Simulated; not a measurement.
SiOs: relaxed-ion elastic tensor

Method: DFT PBE, scalar-relativistic, plane waves, PAW. Cutoff 420 eV, 18×18×18 k-points (Γ-centred), Fermi-Dirac smearing of 0.15 eV. No spin polarisation.

Equilibrium structure at this level:
```
Si Os
1.0
     2.95869    0.00000    0.00000
     0.00000    2.95869    0.00000
     0.00000    0.00000    2.95869
Si Os
1 1
Cartesian
  0.0000 0.0000 0.0000
  1.4793 1.4793 1.4793
```

The structure comes from a generated guess, relaxed at this level; another structure or a mixture of phases may lie lower. In a metal, frequencies and elastic constants depend on the k mesh and the smearing, soft modes and shear constants most. Spin–orbit coupling is left out, which matters for heavy elements.

Problem. Give the relaxed-ion elastic constants (GPa, Voigt order xx yy zz yz xz xy, on the Cartesian axes of the cell above).

Solution.
C11 = 566.5, C12 = 148.4, C13 = 148.4, C22 = 566.5, C23 = 148.4, C33 = 566.5, C44 = 97.8, C55 = 97.8, C66 = 97.8 GPa; the others vanish.

Problem. Is the crystal stable against homogeneous strain?

Solution. Yes: the least eigenvalue of the tensor is 97.8 GPa.

Problem. And the moduli of a polycrystal (Hill averages)?

Solution. B = 288 GPa, G = 133 GPa, E = 346 GPa, ν = 0.30.

Run time: the PBE elastic-constant run behind this (2 atoms in its input) needed 1.8 min on one thread of Intel Xeon Platinum 8259CL (Skylake/Cascade Lake), with a peak memory of 0.68 GiB. Launch command: `dft run input.yaml --threads 1 --pin off --max-ram 2048MiB --backend cpu --events-out ev --progress --plain --runs-dir out`. The host was shared, and the program was a development build.
